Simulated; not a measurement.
## A series in volume per atom on LaSe

Plane-wave density functional theory, PAW datasets, Gaussian smearing 0.05 eV: one cell with all forces under 0.002 eV/angstrom; stress (xx yy zz yz xz xy) and pressure positive in compression; spin moments; energy counted from the lowest of this functional's runs near zero pressure. The results are calculated, by an electronic-structure code.

Cell of the first row (space group Fm-3m, No. 225):
```
cell vectors (Å)
   0.0000     3.0240     3.0240
   3.0240     0.0000     3.0240
   3.0240     3.0240     0.0000
atoms (fractions of the cell vectors)
La  0.50000  0.50000  0.50000
Se  0.00000  0.00000  0.00000
```

Settings of every row: functional revPBE; exact exchange fraction 0; fraction rule fixed; exchange screening 0 Å⁻¹; dispersion none; spin treatment none; moment partition spheres; spin axis none; wave cutoff 420 eV; k mesh 6x6x6; SCF start atoms; lower state search light; symmetry use detected.

Atom first moment, atom hubbard u: 0 on all atoms.

Limits: no spin-orbit coupling, which matters for these elements.

```
row  volume per atom (Å³)  pressure (GPa)  energy above zero pressure cell (meV per atom)
  1                27.653            3.31                                           12.89
  2                27.802               ?                                               ?
  3                28.264            1.66                                            3.51
  4                28.381            1.36                                             2.4
  5                 28.96               0                                               0
  6                 29.54           -1.22                                            2.27
  7                30.119           -2.31                                             8.7
```

Question: what pressure and energy above zero pressure cell should row 2 give?

Worked fit of pressure. Take u = (V_r/V)^(2/3) − 1 with V_r = 28.671 Å³ an atom, which is twice the finite (Eulerian) strain; such expansions in the strain, on which the Birch-Murnaghan equation of state is built, carry the rest volume and the bulk modulus. The shown rows have u = 0.02439, 0.00958, 0.0068, -0.00666, -0.01971, -0.03231. Least squares give pressure = 0.661 + 101.39 × u + 293.6 × u² GPa; a straight line predicts inner rows, each left out in turn, worse (root mean square 0.088 against 0.0039 GPa). All shown rows lie on it to the printed digit. The pressure vanishes at u = -0.0066, or V = 28.96 Å³ an atom, and there the bulk modulus at fixed shape and fractions is B = −V dP/dV = (2/3)(1 + u) dP/du = 64.6 GPa. The withheld row has u = 0.02073, so the fit gives 0.661 + 101.39 × (0.02073) + 293.6 × (0.02073)² = 2.89 GPa.

The calculation gave 2.89 GPa. The fit meets it to the printed digit.

Worked fit of energy above zero pressure cell. Take u = (V_r/V)^(2/3) − 1 with V_r = 28.671 Å³ an atom, which is twice the finite (Eulerian) strain; such expansions in the strain, on which the Birch-Murnaghan equation of state is built, carry the rest volume and the bulk modulus. The shown rows have u = 0.02439, 0.00958, 0.0068, -0.00666, -0.01971, -0.03231. Least squares give energy above zero pressure cell = 0.585 + 176.43 × u + 13358.1 × u² + 3842 × u³ meV per atom; a parabola predicts inner rows, each left out in turn, worse (root mean square 0.03 against 0.0069 meV per atom). The rows lie off it by 0.00, 0.01, 0.00, 0.00, 0.00, 0.00. Its lowest point lies at u = -0.0066, or V = 28.96 Å³ an atom, and the curvature there gives the bulk modulus at fixed shape and fractions, B = (4/9)(1 + u)² E″(u)/V = 64.5 GPa. The withheld row has u = 0.02073, so the fit gives 0.585 + 176.43 × (0.02073) + 13358.1 × (0.02073)² + 3842 × (0.02073)³ = 10.02 meV per atom.

The calculation gave 10.02 meV per atom. The fit meets it to the printed digit.

Timing: 7 timed runs behind this (revPBE single point; inputs of 2 atoms) took 0.42 to 0.47 s of wall time each (median 0.44 s), on 4 threads of Intel Xeon Platinum 8488C (Sapphire Rapids). Launch command: `dft run input.yaml --threads 4 --pin off --max-ram 6144MiB --backend cpu --events-out ev --progress --plain --runs-dir out`. The hosts were shared with other jobs. The program was a development build.
